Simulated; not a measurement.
An input for a plane-wave PAW code:

```yaml
crystal:
  lattice:
    - [0.0, 4.3014107602, 4.3014107602]
    - [4.3014107602, 0.0, 4.3014107602]
    - [4.3014107602, 4.3014107602, 0.0]
  atoms:
    - { symbol: Th, position: [0.75, 0.75, 0.75] }
    - { symbol: Th, position: [0.5, 0.5, 0.5] }
    - { symbol: Mg, position: [0.125, 0.125, 0.125] }
    - { symbol: Mg, position: [0.625, 0.125, 0.125] }
    - { symbol: Mg, position: [0.125, 0.625, 0.125] }
    - { symbol: Mg, position: [0.125, 0.125, 0.625] }
basis:
  ecutwfc: 420
  ecutrho_ratio: 4
kpoints:
  mp_grid: { grid: [6, 6, 6] }
hamiltonian:
  xc: pbe
scf:
  occupations: { method: gaussian, width: 0.05 }
output:
  forces: true
  stress: true
  eigenvalues: true
```

Launched as:
```sh
dft run input.yaml --threads 8 --pin off --max-ram 12288MiB --backend cpu --events-out ev --progress --plain --runs-dir out
```

The start was a prototype's sites filled with these elements; the Crystallography Open Database holds the compound in this structure.

Question: What will the run give?

Answer: Pressure -0.8 GPa, gap on the mesh zero (metallic) (PBE, scalar-relativistic).

Output, machine lines left out:

```
Pseudopotentials: kind: paw
Pseudopotential: Th, paw, valence charge 12, recommended cutoff 420 eV (normal), Th.paw
Pseudopotential: Mg, paw, valence charge 10, recommended cutoff 420 eV (normal), Mg.paw
Crystal: 6 atoms, lattice volume = 159.171 Å³
Basis set: ecut = 420 eV, 3119 PW (Γ), exchange–correlation on 90×90×90 points (8 copies of the dense FFT grid, shifted against one another)
Bands: 39, of which v1, the nominal top of the filled ones, is band 32 counted from 1 (31 counted from 0)
Symmetry: 48 space group operations
Space group: Fd-3m (ITA 227), of the structure as read, at distance tolerance 5.4e-5 Å
k-points: 16 of 216
Initial density: superposition of atomic densities (neutral atoms: chi_scale 0, normalization atom), corrected by the library's trained network
Initial wavefunctions: pseudopotential atomic-orbital guess
Functional: x = pbe(κ = 0.804, μ = 0.21951), c = pbe(β = 0.06672)
```

SCF trace (energy estimate counted from the last row):
```
iteration  ΔE (eV)  density residual (eV)
        1  6.3e-04                2.11e-3
        2  2.8e-04                8.48e-4
        3  6.0e-05                2.74e-5
        4    0.000                1.75e-6
        5    0.000                7.48e-8
        6    0.000                1.61e-9
```

```
SCF 1 converged in 6 iterations: F = -34162.461611 eV  dr2 = 1.61e-9
SCF converged after 6 iterations
Free energy (F): -34162.461611 eV
E sigma→0 (E₀):  -34162.455447 eV
Entropy (-TS):   -0.012328 eV (-2.055 meV/atom)
Fermi energy:    9.430166 eV
--- Forces (eV/Å), atoms counted from 1 ---
  atom   1  Th     0.00000000     0.00000000     0.00000000
  atom   2  Th     0.00000000     0.00000000     0.00000000
  atom   3  Mg     0.00000000     0.00000000     0.00000000
  atom   4  Mg     0.00000000     0.00000000     0.00000000
  atom   5  Mg     0.00000000     0.00000000     0.00000000
  atom   6  Mg     0.00000000     0.00000000     0.00000000
--- Stress (GPa, compression-positive) ---
       -0.775760       0.000000       0.000000
        0.000000      -0.775760       0.000000
        0.000000       0.000000      -0.775760
  P = ⅓ Tr σ = -0.7758 GPa (-7.758 kbar)
```

Spin–orbit coupling, which matters for such heavy elements, is left out.

Run time: the PBE single point behind this (6 atoms in its input) took 0.96 s (wall time) on 8 threads (processor not recorded). The program was a development build.
